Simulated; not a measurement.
Theory: DFT PBE, scalar-relativistic, plane waves, PAW. All cells share a 420 eV cutoff and Γ-centred k meshes spaced at most about 0.3 Å⁻¹ (2π included). No spin polarisation.

The zero of energy is the elements' standard structures at the same level (Cl₂ as a molecule); no fitted shifts are applied.

Temperature and zero-point effects are left out. Only the structures computed here compete, so a lower one can exist. Spin–orbit coupling, which can matter for Tl, is left out. Kohn–Sham gaps at this level usually fall short of measured ones. The missing spin–orbit coupling can work the other way here.

A search for TlCl gave 7 distinct relaxed structures, 3 of them from databases. Coordination counts Cl atoms around Tl (those within 1.25 times the shortest such distance or 1.15 times the sum of covalent radii; a plus sign parts nearer from farther groups; the shortest distance is added where it is long for a bond).

Question: Which structure of TlCl came out lowest?

Answer: The one with the rock salt type, space group Fm-3m (No. 225), reached from: a Materials Project cell. It has a = 6.531 Å, 34.8 Å³/atom, a gap of 2.56 eV on the mesh. Tl has 6 Cl at 3.27 Å; Cl is surrounded by 6 Tl at 3.27 Å. Its energy over the elements is −1.054 eV/atom. It lies below the elements, which doesn't yet make it stable against other compounds or structures. The Crystallography Open Database (COD) lists a cell that the form in Pm-3m (No. 221) matches; that form lies 47 meV/atom higher at this level, which the functional's error, temperature or pressure may reverse in nature.

```
Tl Cl
1.0
     0.00000    3.26551    3.26551
     3.26551    0.00000    3.26551
     3.26551    3.26551    0.00000
Tl Cl
1 1
Direct
  0.00000 0.00000 0.00000
  0.50000 0.50000 0.50000
```

Question: How much higher is the P-6m2 structure with 34.5 Å³/atom and coordination Tl 6 from 3.3 Å (reached from: TmZr type (P-6m2))?

Answer: 31 meV/atom. It has the tungsten carbide type. Its gap on the mesh is 2.57 eV.

Question: How much higher is the Cmcm structure with 32.5 Å³/atom and coordination Tl 5+2 from 3.1 Å (reached from: LaGe type (Cmcm))?

Answer: 34 meV/atom. Its gap on the mesh is 2.33 eV.

Some types were kept out of the candidates beforehand, so the set may lack a known form.
